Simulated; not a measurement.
Method: DFT PBE, scalar-relativistic, plane waves, PAW. Settings: cutoff 420 eV, Γ-centred meshes spaced at most about 0.3 Å⁻¹, and about 0.25 Å⁻¹ or finer for metals (2π included), Gaussian smearing. No spin polarisation.

Each guess is relaxed in cell and atoms at zero pressure, on a coarse mesh first where it starts far from rest and then on a converged one. The steps can't lower the symmetry of the start, but it can rise. Energies are static (0 K, no zero-point motion).

Two unrelaxed guesses for ScGa2AsP2:

A.

```yaml
crystal:
  lattice:
    - [4.34534, 0.00000, 0.00000]
    - [0.00000, 4.34534, 0.00000]
    - [0.00000, 0.00000, 5.57803]
  atoms:
    - { symbol: Sc, position: [0.00000, 0.00000, 0.50000] }
    - { symbol: Ga, position: [0.00000, 0.50000, 0.00000] }
    - { symbol: Ga, position: [0.50000, 0.00000, 0.00000] }
    - { symbol: P, position: [0.50000, 0.50000, 0.27880] }
    - { symbol: P, position: [0.50000, 0.50000, 0.72120] }
    - { symbol: As, position: [0.00000, 0.00000, 0.00000] }
```

B.

```yaml
crystal:
  lattice:
    - [4.53874, 0.00000, 0.00000]
    - [0.00000, 4.53874, 0.00000]
    - [0.00000, 0.00000, 6.09542]
  atoms:
    - { symbol: Sc, position: [0.00000, 0.00000, 0.50000] }
    - { symbol: Ga, position: [0.50000, 0.50000, 0.74577] }
    - { symbol: Ga, position: [0.50000, 0.50000, 0.25423] }
    - { symbol: P, position: [0.50000, 0.00000, 0.00000] }
    - { symbol: P, position: [0.00000, 0.50000, 0.00000] }
    - { symbol: As, position: [0.00000, 0.00000, 0.00000] }
```

Question: Where do they end, and which end is lower?

Answer: A ends lower, by 81 meV/atom. A: P4/mmm at 17.6 Å³/atom → P4/mmm at 21.0 Å³/atom; B: P4/mmm at 20.9 Å³/atom → P4/mmm at 21.1 Å³/atom. Counting As or P atoms around Ga and Sc (for each partner element, those within 1.25 times its shortest distance or 1.15 times the sum of covalent radii, where it is the nearest in units of that sum or under 1.3; a plus sign parts groups by distance over the sum of covalent radii; the shortest distance is added where it exceeds 1.18 times the sum of covalent radii), the end of A has Sc 2, Ga 2+4 and the end of B has Sc 2+8, Ga 4 from 2.8 Å. The end of A holds P–P pairs (shortest 2.20 Å); in the end of B the shortest P–P distance is 3.50 Å. End of A. Conventional cell: a = 4.951 Å, c = 5.150 Å. Sc has 2 As at 2.58 Å; Ga is surrounded by 2 As at 2.48 Å and 4 P at 2.88 Å; P is surrounded by 1 P at 2.20 Å and 4 Ga at 2.88 Å; As is surrounded by 4 Ga at 2.48 Å and 2 Sc at 2.58 Å. End of B. Conventional cell: a = 4.945 Å, c = 5.169 Å. Around Sc lie 2 As at 2.58 Å and 8 P at 3.58 Å; Ga is surrounded by 2 Ga at 2.55–2.61 Å and 4 P at 2.80 Å; P has 2 As at 2.47 Å and 4 Ga at 2.80 Å; As has 4 P at 2.47 Å and 2 Sc at 2.58 Å.

Ends held by symmetry can be saddle points. Neither end is the lowest form computed: that has space group P-4m2 (No. 115) and lies 0.38 eV/atom below the better end. Even the lowest of the cells shown lies +0.06 eV/atom against the elements. Some structure types and database cells were kept out of the candidates from the start, so a known form may be missing.
